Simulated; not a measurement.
**BiF3 (Fm-3m): G0W0 and the choice of datasets**

```xyz
4
Lattice="0.0000 2.9300 2.9300 2.9300 0.0000 2.9300 2.9300 2.9300 0.0000" Properties=species:S:1:pos:R:3 pbc="T T T"
Bi    0.0000    0.0000    0.0000
F     1.4650    1.4650    1.4650
F     2.9300    2.9300    2.9300
F     4.3950    4.3950    4.3950
```

Held fixed:

- orbitals: PBE
- k mesh: 4×4×4
- empty bands: 324
- response cutoff: 200 eV
- frequencies: plasmon pole, fitted at 0 and 26.69i eV
- q → 0 term: analytic weight of Carrier, Rohra and Görling
- band sums: cut at the band count
- spin-orbit coupling: off

The gap is read from k = (0.25, -0.5, -0.25) to k = (0, 0.25, 0.25), linearised, between the Kohn-Sham band edges among the points solved. The direct gap is read between the top filled and lowest empty Kohn-Sham band at Γ. ε∞ is the electronic dielectric constant on this mesh.

```tsv
datasets, wave cutoff	KS gap (eV)	G0W0 gap (eV)	direct at Γ (eV)	ε∞
all-electron, 3630 eV	3.82	5.25	8.42	4.6
hard PAW, 700 eV	3.82	5.25	8.42	4.6
hand-made PAW, accurate, 1300 eV	3.83	5.28	8.44	4.6
hand-made PAW, 1050 eV	3.83	5.28	8.44	4.6
JTH PAW, 700 eV	3.81	5.18	8.37	4.6
soft PAW (1st gen.), 420 eV	3.82	5.24	8.44	4.6
norm-conserving, 1320 eV	3.80	4.63	7.89	4.6
```

Farthest from all-electron, 3630 eV in the G0W0 gap: norm-conserving, 1320 eV (-0.62 eV). The nearest differs by 0.001 eV.

The cell is a model at fixed atoms and needn't be the relaxed known crystal. Soft PAW datasets can miss an all-electron G0W0 gap by more than 5 %. With norm-conserving pseudopotentials the core–valence exchange is only approximate, which can shift gaps by tenths of an eV and RPA lattice constants by most of a per cent. Points k are given in fractions of the reciprocal vectors. The mesh is coarse, so these are values at the stated settings, not converged ones. Band sums or response are cut, so the gap isn't at its basis limit. The gap is read on the mesh, and the crystal's band edges can lie off it. Meshes this coarse can overestimate the dielectric constant by a tenth and more.
